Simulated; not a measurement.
# NbN: single run

Input:

```yaml
crystal:
  lattice:
    - [-2.14283, 0.058465, 2.223712]
    - [2.083724, -0.016496, 2.164607]
    - [-0.074961, 4.362325, 0.041969]
  atoms:
    - { symbol: Nb, position: [0.032058, 0.022104, 0.518752] }
    - { symbol: Nb, position: [0.503947, 0.481617, 0.984131] }
    - { symbol: "N", position: [0.010191, 0.959696, 0.999595] }
    - { symbol: "N", position: [0.470598, 0.514701, 0.49726] }
kpoints:
  mp_grid: { grid: [6, 6, 4], shift: [0.0, 0.5, 0.5] }
magnetization:
  spin_polarized: false
scf:
  occupations: { method: gaussian, width: 0.2643 }
  max_iter: 80
hamiltonian:
  pseudopotentials: { kind: paw }
  xc: pbe
  hubbard:
    projectors: all-electron-ortho-atomic
    sites: [{ species: Nb, l: d, u_eff: 1.95 }]
basis:
  ecutwfc: "520 ev"
output:
  forces: true
  stress: true
  eigenvalues: true
```

The command:

```bash
dft run input.yaml --threads 1 --pin off --max-ram 2560MiB --backend cpu --events-out ev --progress --plain --runs-dir out
```

Origin of the cell: a strained cell with displaced atoms, so it need not be a known compound.

Output:

```
Error: YAML parse error: error: line 25 column 12: unknown unit factor `ev` — a unit is read by its exact case: `eV` is a unit here, `ev` is not
  --> <input>:25:12
   |
23 |     sites: [{ species: Nb, l: d, u_eff: 1.95 }]
24 | basis:
25 |   ecutwfc: "520 ev"
   |            ^ unknown unit factor `ev` — a unit is read by its exact case: `eV` is a unit here, `ev` is not
26 | output:
27 |   forces: true
   |
```

Task: Why did it fail?

Result: It holds a cutoff in the wrong unit: `basis.ecutwfc` typed as "520 ev". The program refused the input.

Cost: the run behind this (4 atoms in its input) lasted 0.02 s of wall time on one thread of Arm Neoverse V1. The host was shared, so the time is rough. The program was a development build.
